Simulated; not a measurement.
Computed with an electronic-structure code, DFT PBE, scalar-relativistic, plane waves, PAW. All cells share a 420 eV cutoff and Γ-centred k meshes spaced at most about 0.3 Å⁻¹ (2π included). No spin polarisation in the final relaxations.

These are static total energies at zero pressure. All come from trial cells, and lower structures may exist.

Question: Order these relaxed structures of B2O3 by energy, lowest first, with the energy over the lowest of them.
1.

```cif
data_structure
_symmetry_space_group_name_H-M 'I4_132'
_symmetry_Int_Tables_number 214
_cell_length_a 7.6732
_cell_length_b 7.6732
_cell_length_c 7.6732
_cell_angle_alpha 90.000
_cell_angle_beta 90.000
_cell_angle_gamma 90.000
_cell_volume 451.78
loop_
_atom_site_label
_atom_site_type_symbol
_atom_site_symmetry_multiplicity
_atom_site_Wyckoff_symbol
_atom_site_fract_x
_atom_site_fract_y
_atom_site_fract_z
_atom_site_occupancy
B1 B 8 b 0.37500 0.37500 0.37500 1
O1 O 12 d 0.50000 0.25000 0.37500 1
```

2.

```cif
data_structure
_symmetry_space_group_name_H-M 'C2'
_symmetry_Int_Tables_number 5
_cell_length_a 7.6156
_cell_length_b 8.3361
_cell_length_c 4.9769
_cell_angle_alpha 90.000
_cell_angle_beta 112.583
_cell_angle_gamma 90.000
_cell_volume 291.73
loop_
_atom_site_label
_atom_site_type_symbol
_atom_site_symmetry_multiplicity
_atom_site_Wyckoff_symbol
_atom_site_fract_x
_atom_site_fract_y
_atom_site_fract_z
_atom_site_occupancy
B1 B 4 c 0.82207 0.12572 0.43469 1
B2 B 4 c 0.62536 0.87604 0.25552 1
O1 O 2 b 0.50000 0.56208 0.50000 1
O2 O 4 c 0.66536 0.03644 0.27641 1
O3 O 4 c 0.28973 0.77911 0.50707 1
O4 O 2 a 0.50000 0.80900 0.00000 1
```

3.

```cif
data_structure
_symmetry_space_group_name_H-M 'I4_1/amd:1'
_symmetry_Int_Tables_number 141
_cell_length_a 4.7284
_cell_length_b 4.7284
_cell_length_c 16.2295
_cell_angle_alpha 90.000
_cell_angle_beta 90.000
_cell_angle_gamma 90.000
_cell_volume 362.85
loop_
_atom_site_label
_atom_site_type_symbol
_atom_site_symmetry_multiplicity
_atom_site_Wyckoff_symbol
_atom_site_fract_x
_atom_site_fract_y
_atom_site_fract_z
_atom_site_occupancy
B1 B 8 e 0.00000 0.00000 0.08360 1
O1 O 4 a 0.00000 0.00000 0.00000 1
O2 O 8 c 0.00000 0.25000 0.12500 1
```

Answer: 2 (0 meV/atom), 1 (76 meV/atom), 3 (116 meV/atom). Forms: 2 C2; 1 I4_132; 3 I4_1/amd. Counting O atoms around B (those within 1.25 times the shortest such distance or 1.15 times the sum of covalent radii): cell 2 has B 3; cell 1 has B 3; cell 3 has B 3.

Cells relaxed within their symmetry can be saddle points. The C2 cell of B2O3 came from shaking the I4_132 one. The part of the Crystallography Open Database at hand lists B2O3 in space groups No. 36, 144, 152; no cell shown has one of them. Some types were kept out of the candidates beforehand, so the set may lack a known form.

Cost: 3 of the runs behind this (PBE cell relaxation; inputs of 10 atoms) took 13 s to 3.4 min of wall time each, on one thread of Arm Neoverse V1 or Intel Xeon at 2.7 GHz. Launch command: `dft run input.yaml --threads 1 --pin off --max-ram 2560MiB --backend cpu --events-out ev --progress --plain --runs-dir out`. The hosts were shared with other jobs. The program was a development build.
